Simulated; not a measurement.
These are results of DFT PBE, scalar-relativistic, plane waves, PAW, not measurements. The screen uses 420 eV, coarse Γ-centred meshes (up to 0.6 Å⁻¹ on the start cell), Gaussian smearing of 0.2 eV, tolerances of 0.08 eV/Å and 0.8 GPa and 16 steps at most, with the symmetry of each start kept. No spin polarisation. Energies are free energies per atom, good to about 0.1 eV/atom between metallic cells, end volumes are rough, and groups of ends are read at 0.1 Å.

Two unrelaxed guesses for Zr₂Te₃Pd₂:

A.

```cif
data_structure
_symmetry_space_group_name_H-M 'P4mm'
_symmetry_Int_Tables_number 99
_cell_length_a 4.4672
_cell_length_b 4.4672
_cell_length_c 9.0833
_cell_angle_alpha 90.000
_cell_angle_beta 90.000
_cell_angle_gamma 90.000
_cell_volume 181.27
loop_
_atom_site_label
_atom_site_type_symbol
_atom_site_symmetry_multiplicity
_atom_site_Wyckoff_symbol
_atom_site_fract_x
_atom_site_fract_y
_atom_site_fract_z
_atom_site_occupancy
Zr1 Zr 1 a 0.00000 0.00000 0.45826 1
Zr2 Zr 1 b 0.50000 0.50000 0.01863 1
Te1 Te 1 a 0.00000 0.00000 0.18383 1
Te2 Te 2 c 0.00000 0.50000 0.37300 1
Pd1 Pd 1 b 0.50000 0.50000 0.60408 1
Pd2 Pd 1 a 0.00000 0.00000 0.84553 1
```

B.

```cif
data_structure
_symmetry_space_group_name_H-M 'P6/mmm'
_symmetry_Int_Tables_number 191
_cell_length_a 5.1661
_cell_length_b 5.1661
_cell_length_c 8.0829
_cell_angle_alpha 90.000
_cell_angle_beta 90.000
_cell_angle_gamma 120.000
_cell_volume 186.82
loop_
_atom_site_label
_atom_site_type_symbol
_atom_site_symmetry_multiplicity
_atom_site_Wyckoff_symbol
_atom_site_fract_x
_atom_site_fract_y
_atom_site_fract_z
_atom_site_occupancy
Zr1 Zr 2 e 0.00000 0.00000 0.78102 1
Te1 Te 2 d 0.33333 0.66667 0.50000 1
Te2 Te 1 b 0.00000 0.00000 0.50000 1
Pd1 Pd 2 c 0.33333 0.66667 0.00000 1
```

Problem. Which is lower as given, and which after relaxing?

Solution. As given, B is lower by 0.42 eV/atom. Relaxed, A is lower by 0.73 eV/atom, so the order turns round. A goes from P4mm at 25.9 Å³/atom to P4mm at 26.9 Å³/atom and gains 1.94 eV/atom. B goes from P6/mmm at 26.7 Å³/atom to P6/mmm at 27.5 Å³/atom and gains 0.79 eV/atom. The closest pair in A goes from Zr–Te at 2.36 Å to Zr–Pd at 2.57 Å. The closest pair in B goes from Zr–Te at 2.27 Å to Zr–Zr at 2.48 Å. At the end: counting Te atoms around Pd and Zr (those within 1.25 times the shortest such distance or 1.15 times the sum of covalent radii; a plus sign parts nearer from farther groups; the shortest distance is added where it is long for a bond; a slash parts the counts of unlike sites), A has Zr 4, Pd 1/4+4 from 4.1 Å and B has Zr 1, Pd 2+12 from 4.2 Å. A and B both hold Te–Te nets. The lowest end among all the guesses of this search lies 0.27 eV/atom under the better of the two.

No dispersion correction is applied, so the spacing and binding between layers, chains or molecules are poorly described (P4mm), and this can change margins and order among such cells. These runs have no spin–orbit coupling, which can matter for Te.

Of two of the runs behind this (PBE cell relaxation; inputs of 7 atoms), the shorter needed 65 s of wall time and the longer 4.2 min, on one thread of Intel Xeon at 2.7 GHz. Launch command: `dft run input.yaml --threads 1 --pin off --max-ram 2560MiB --backend cpu --events-out ev --progress --plain --runs-dir out`. The hosts were shared, so the times are rough. The program was a development build.
